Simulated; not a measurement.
## YbSe: settings compared

Launch command:

```bash
dft run input.yaml --threads 1 --pin off --max-ram 2560MiB --backend cpu --events-out ev --progress --plain --runs-dir out
```

input.yaml:

```yaml
crystal:
  lattice:
    - [0.0, 2.792599, 2.792599]
    - [2.792599, 0.0, 2.792599]
    - [2.792599, 2.792599, 0.0]
  atoms:
    - { symbol: Se, position: [0.5, 0.5, 0.5] }
    - { symbol: Yb, position: [0.0, 0.0, 0.0] }
  symmetry: { tolerance: 0.0003 }
kpoints:
  mp_grid: { grid: [6, 6, 6], shift: [0, 0, 0] }
magnetization:
  spin_polarized: false
scf:
  occupations: { method: cold, width: 0.0913 }
hamiltonian:
  pseudopotentials: { kind: paw }
  xc: r2scan
basis:
  ecutwfc: 500
output:
  forces: true
  stress: true
  eigenvalues: true
relax:
  max_steps: 40
  cell: {}
```

Origin of the cell: a known structure type with other elements, at an estimated volume, so it need not be a known compound.

Output of this run (shortened):

```
Pseudopotentials: kind: paw
Pseudopotential: Se, paw, valence charge 16, recommended cutoff 500 eV (meta_gga), Se.paw
Pseudopotential: Yb, paw, valence charge 24, recommended cutoff 500 eV (meta_gga), Yb.paw
Functional definition: r2SCAN
  exchange = r2scan_x(k0 = k0, k1 = k1, a1 = a1)
  correlation = r2scan_c
Crystal: 2 atoms, lattice volume = 43.557 Å³
Basis set: ecut = 500 eV, 1067 PW (Γ), exchange–correlation on 120×120×120 points (64 copies of the dense FFT grid, shifted against one another)
Bands: 24, of which v1, the nominal top of the filled ones, is band 20 counted from 1 (19 counted from 0)
Symmetry: 48 space group operations
Space group: Fm-3m (ITA 225), of the structure as read, at distance tolerance 1.1e-3 Å
[… 8 lines left out …]
Initial density: superposition of atomic densities (chi_scale 0.1, normalization cell)
Functional: x = r2scan, c = r2scan; τ floored in thin density (d = 2e-4 eV/Å³)
SCF iter   1: F=—  HF=-19288.278194 eV  Δρ=3.86e-2  dr2=6.72e-1  dr2_τ=2.26e-2
SCF iter   2: F=—  HF=-19288.715539 eV  S|Δr|=    0.00e0  Δρ=9.65e-2  dr2=3.41e0  dr2_τ=1.87e-2  defer=1  recentre
SCF iter   3: F=—  HF=-19288.342334 eV  S|Δr|=    0.00e0  Δρ=2.96e-2  dr2=4.09e-1  dr2_τ=4.13e-3
SCF iter   4: F=—  HF=-19288.320102 eV  S|Δr|=    0.00e0  Δρ=1.66e-2  dr2=1.54e-1  dr2_τ=2.02e-3
SCF iter   5: F=—  HF=-19288.323239 eV  S|Δr|=    0.00e0  Δρ=4.15e-3  dr2=4.58e-3  dr2_τ=4.49e-4
[… 2 lines left out …]
SCF iter   8: F=—  HF=-19288.328151 eV  S|Δr|=    0.00e0  Δρ=1.67e-3  dr2=8.05e-4  dr2_τ=3.73e-6
SCF iter   9: F=—  HF=-19288.328310 eV  S|Δr|=    0.00e0  Δρ=8.95e-4  dr2=2.56e-4  dr2_τ=5.58e-7
SCF iter  10: F=—  HF=-19288.328305 eV  S|Δr|=    0.00e0  Δρ=2.65e-4  dr2=2.49e-5  dr2_τ=8.00e-8
SCF iter  11: F=—  HF=-19288.328301 eV  S|Δr|=    0.00e0  Δρ=8.11e-5  dr2=2.35e-6  dr2_τ=3.48e-8
SCF iter  12: F=-19288.328301 eV  HF=-19288.328301 eV  S|Δr|=    0.00e0  Δρ=1.33e-5  dr2=6.89e-8  dr2_τ=1.64e-9
relax step   1: F+E_penalty+E_count = -19288.328301 eV  Δ(F+E_penalty+E_count) = +0.000e0 eV  max|allowed force component| = 0.0 eV/Å  Δτ_max = 0.0000 Å  P = +8.671 GPa  Ω = 43.557 Å³  (12 SC […]
relax step   2: F+E_penalty+E_count = -19288.454786 eV  Δ(F+E_penalty+E_count) = -1.265e-1 eV  max|allowed force component| = 0.0 eV/Å  Δτ_max = 0.0000 Å  P = -1.369 GPa  Ω = 50.243 Å³  energ […]
relax step   3: F+E_penalty+E_count = -19288.460169 eV  Δ(F+E_penalty+E_count) = -5.383e-3 eV  max|allowed force component| = 0.0 eV/Å  Δτ_max = 0.0000 Å  P = -0.254 GPa  Ω = 49.213 Å³  energ […]
relax step   4: F+E_penalty+E_count = -19288.460368 eV  Δ(F+E_penalty+E_count) = -1.994e-4 eV  max|allowed force component| = 0.0 eV/Å  Δτ_max = 0.0000 Å  P = +0.009 GPa  Ω = 48.984 Å³  energ […]
relax step   5: F+E_penalty+E_count = -19288.461292 eV  Δ(F+E_penalty+E_count) = -9.240e-4 eV  max|allowed force component| = 0.0 eV/Å  Δτ_max = 0.0000 Å  P = +0.033 GPa  Ω = 48.984 Å³  stress off target by 3.27e-2 GPa […]
SCF 5 converged in 9 iterations: F = -19288.461292 eV  dr2 = 2.35e-12
basis re-selected at this cell: Δ(F+E_penalty+E_count) = -9.240e-4 eV, ΔP = +0.024 GPa vs the last step (what re-selecting the basis moved, of the pressure what is left beyond the Pulay corre […]
SCF converged after 9 iterations
Stability not checked: this state was not tested for a lower state beside it, because cold or Methfessel-Paxton smearing, or corrected tetrahedra, fill the levels in a way that the test cannot read (fill_not_monotonic; […]
Free energy (F): -19288.461292 eV
Harris-Foulkes:  -19288.461292 eV  (|F-HF|=5.82e-11)
Internal energy: -19288.550783 eV  (E = F + TS)
E sigma→0 (E₀):  -19288.491122 eV
Entropy (-TS):   0.089490 eV (44.745 meV/atom)
Fermi energy:    13.082708 eV
--- Per-component energies (eV) ---
  E_band       = -281.078413
  E_kinetic    = 477.687394
  E_local      = -8082.511689  (includes V_loc(G=0)·N_el)
  E_nonlocal   = -48.455062
  E_hartree    = 3682.956718
  E_xc         = -261.497349
  E_vxc        = -337.826078  (∫ρ·V_xc dr)
  E_paw        = -9289.773814  (= ΣΔE_a)
  E_vpaw       = 324.984719  (= ΣTr[D̂ρ^β])
  E_aug_tail   = -0.000210  (compensation charges beyond the density's cutoff)
  E_vtau       = 19.128963  (kinetic-family band-sum trace: ∫τ·v_τ [+ j·A + Jᵃ·Aᵃ] dr)
  E_ewald      = -5766.041205
  E_core_change = -0.915564  (= ΣΔE_core)
  E_smearing   = 0.089490  (= −TS)
  Σ components = -19288.461292   (vs F -19288.461292, Δ=0.00e0)
--- Forces (eV/Å), atoms counted from 1 ---
  atom   1  Se    -0.000000    -0.000000    -0.000000
  atom   2  Yb    -0.000000     0.000000    -0.000000
  max |Σ_I F_I| component: 0.0 eV/Å
--- Stress (GPa, compression-positive) ---
        0.032688      -0.000000      -0.000000
       -0.000000       0.032688      -0.000000
       -0.000000      -0.000000       0.032688
  P = ⅓ Tr σ = 0.0327 GPa (0.327 kbar)
--- Relaxed structure (4 steps of the walk, 4 accepted, 1 SCFs on fresh bases) ---
  F+E_penalty+E_count = -19288.461292 eV   max|allowed force component| = 0.0 eV/Å   (the final SCF, on the basis selected at the relaxed cell)
  cell:  # Å, volume = 48.9843 Å³
    - [0.0, 2.904083, 2.904083]
    - [2.904083, 0.0, 2.904083]
    - [2.904083, 2.904083, 0.0]
  atoms:
    - { symbol: Se, position: [0.5, 0.5, 0.5] }
    - { symbol: Yb, position: [0.0, 0.0, 0.0] }
```

The same input was run again with these changes:

1. `scf.eigensolver.kind` default → davidson; `basis.precision` default → f64
2. `scf.occupations.method` cold → methfessel_paxton; `scf.occupations.width` 0.0913 → 0.005
3. `hamiltonian.hubbard` default → { sites: [{ species: Yb, l: f, u_eff: 8.0 }], double_counting: fll }; `hamiltonian.pseudopotentials` { kind: paw } → { kind: paw, source: jth }; `scf.occupations.method` cold → fermi_dirac; `scf.occupations.width` 0.0913 → 0.001

| run | end | SCF iterations | volume (Å³/atom) | max force component (eV/Å) | moment (μB) | ΔE(σ→0) (meV/atom) |
| --- | --- | --- | --- | --- | --- | --- |
| base | converged | 46 | 24.49 | 0.000 | – | 0 |
| 1 | converged | 47 | 24.49 | 0.000 | – | 0.00 |
| 2 | converged | 40 | 24.69 | 0.000 | – | -1.13 |
| 3 | converged | 48 | 26.41 | 0.000 | – | – |

Energies are compared only where functional, datasets, charge and starting cell are the same.

Caveats of the base run: f shells without a U or exact exchange are poorly placed; no spin polarisation, so a magnetic state may lie lower; no spin-orbit coupling, though heavy elements are present; the k mesh is coarse if the cell is a metal; the relaxation held the start's symmetry, so the end may be a saddle point.

Run 3: the cutoff lies below the datasets' advice.

The base run took 22 s on 1 thread of Arm Neoverse V1, on a shared host, peak memory 0.44 GiB, from the program's own first density.
